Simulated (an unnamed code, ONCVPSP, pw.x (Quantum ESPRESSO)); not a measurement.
# titanium (Ti): does the ONCV potential hold in the solid?

```json
{
  "Element": "titanium (Ti)",
  "Generator": "ONCVPSP 4.0.1",
  "Type": "optimised norm-conserving Vanderbilt (ONCV)",
  "Functional": "PBEsol",
  "Relativity": "scalar-relativistic",
  "Frozen core": "[Ar]",
  "Valence charge": "4",
  "Reference configuration": "3d2 4s1.5 4p0.5",
  "Partial waves": "4s: rc 3.00 bohr, ncon 3, nbas 6, qcut 2.1 1/bohr, 1 projector; 4p: rc 2.85 bohr, ncon 4, nbas 8, qcut 2.4 1/bohr, 2 projectors, debl 1 Ha; 3d: rc 1.60 bohr, ncon 4, nbas 9, qcut 9.5 1/bohr, 2 projectors, debl 2.8 Ha",
  "Local potential": "polynomial inside 1.05 bohr (lpopt 3, dvloc0 1 Ha)",
  "Core correction": "none"
}
```

Crystal test: diamond Ti in pw.x 7.5, no spin, 8³ k-points, Fermi–Dirac smearing 0.01 Ry, cutoffs 90/360 Ry. The reference is all-electron LAPW (unnamed code) with the same functional, mesh and smearing; V0 and B0 come from Birch–Murnaghan fits to the pressures at five volumes. Errors are pseudo minus all-electron; Δ is the rms difference of the E(V) curves that follow from these fits, minima aligned, over ±6 % about the mean V0. Mesh and smearing are coarse, so the numbers serve the comparison and aren't converged zero-temperature values; the lattice is a test structure that the element need not adopt.

All-electron: a0 = 5.548 Å (V0 = 21.34 Å³/atom), B0 = 33.1 GPa.

**Question.** How far does the potential miss the all-electron equation of state?

**Answer.** mean pressure error (GPa): +40.14. The pressure does not cross zero within the volumes sampled, so no fit is given. The largest radius (3.00 bohr) exceeds half the bond length (2.27 bohr), so the spheres overlap, which is one possible source of error among others. This is a poor potential for the solid. The generator flags a localised state at positive energy (p at 27 eV). Note: ghosts flagged at negative energy: s at -71.6 eV; GHOST(+) flagged for p at 26.9 eV. A true bound ghost makes a file unfit for plane-wave use.

| V (Å³/atom) | P all-electron (GPa) | P pseudo (GPa) |
| --- | --- | --- |
| 20.282 | 1.78 | 43.13 |
| 20.815 | 0.86 | 41.61 |
| 21.349 | -0.01 | 40.15 |
| 21.883 | -0.81 | 38.74 |
| 22.416 | -1.53 | 37.36 |

**Question.** At the middle volume, how do free energy and pressure move when the wave cutoff is lowered (ecutrho kept at four times it)?

**Answer.**

```csv
cutoff (Ry),shift of F (meV/atom),shift of P (GPa)
40,+195.3,-6.30
54,+32.5,-0.10
72,+18.0,-0.20
```

The run at the middle volume (29 k-points, 10 iterations) took about 23 s on one core of a shared host (Intel(R) Xeon(R) Platinum 8488C, 192 threads, 744 GiB, load 113).
